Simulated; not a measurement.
Computed with DFT PBE, scalar-relativistic, plane waves, PAW. All cells share a 420 eV cutoff and Γ-centred k meshes spaced at most about 0.3 Å⁻¹ (about 0.25 or finer for metals, 2π included). Spin is collinear in cells that carry moments; the others ran without spin or lost their moments.

These are static total energies at zero pressure.

Question: Order these relaxed structures of HfTe₅Mo by energy, lowest first, with the energy over the lowest of them.
A.
(parallel moments up to 0.6 μB)
Space group P4/mmm (No. 123). a = 4.622 Å, b = 4.622 Å, c = 8.330 Å, α = 90.00°, β = 90.00°, γ = 90.00°
| atom | site | symmetry | x | y | z |
| --- | --- | --- | --- | --- | --- |
| Hf | 1c | 4/mmm | 0.5000 | 0.5000 | 0.0000 |
| Te | 1a | 4/mmm | 0.0000 | 0.0000 | 0.0000 |
| Te | 4i | 2mm. | 0.0000 | 0.5000 | 0.2994 |
| Mo | 1b | 4/mmm | 0.0000 | 0.0000 | 0.5000 |

B.
(no moments)
Space group P2_1/m (No. 11). a = 6.079 Å, b = 3.721 Å, c = 18.665 Å, α = 90.00°, β = 94.45°, γ = 90.00°
| atom | site | symmetry | x | y | z |
| --- | --- | --- | --- | --- | --- |
| Hf | 2e | m | 0.2722 | 0.2500 | 0.5917 |
| Te | 2e | m | 0.8865 | 0.2500 | 0.8893 |
| Te | 2e | m | 0.5998 | 0.2500 | 0.0780 |
| Te | 2e | m | 0.5350 | 0.7500 | 0.6860 |
| Te | 2e | m | 0.0529 | 0.7500 | 0.6853 |
| Te | 2e | m | 0.2428 | 0.7500 | 0.4700 |
| Mo | 2e | m | 0.1789 | 0.2500 | 0.0068 |

C.
(no moments)
Space group P3m1 (No. 156). a = 3.629 Å, b = 3.629 Å, c = 17.970 Å, α = 90.00°, β = 90.00°, γ = 120.00°
| atom | site | symmetry | x | y | z |
| --- | --- | --- | --- | --- | --- |
| Hf | 1a | 3m. | 0.0000 | 0.0000 | 0.9899 |
| Te | 1b | 3m. | 0.3333 | 0.6667 | 0.0994 |
| Te | 1c | 3m. | 0.6667 | 0.3333 | 0.8822 |
| Te | 1a | 3m. | 0.0000 | 0.0000 | 0.3136 |
| Te | 1a | 3m. | 0.0000 | 0.0000 | 0.5119 |
| Te | 1b | 3m. | 0.3333 | 0.6667 | 0.7104 |
| Mo | 1b | 3m. | 0.3333 | 0.6667 | 0.4126 |

Answer: B (0 meV/atom), C (127 meV/atom), A (561 meV/atom). Counting Te atoms around Hf and Mo (those within 1.25 times the shortest such distance or 1.15 times the sum of covalent radii; a plus sign parts nearer from farther groups): B has Hf 6+2, Mo 6; C has Hf 6, Mo 6; A has Hf 12, Mo 8. B holds Te–Te pairs (shortest 2.93 Å) (bonds between like non-metal atoms; other contacts aren't counted). All come from invented guesses.

No dispersion correction is applied, so the spacing and binding between layers, chains or molecules are poorly described (P2_1/m, P3m1), and this can change margins and order among such cells. These runs have no spin–orbit coupling, which can matter for Hf and Te. Another magnetic order may lie lower. Cells relaxed within their symmetry can be saddle points. Some types were kept out of the candidates beforehand, so the set may lack a known form.
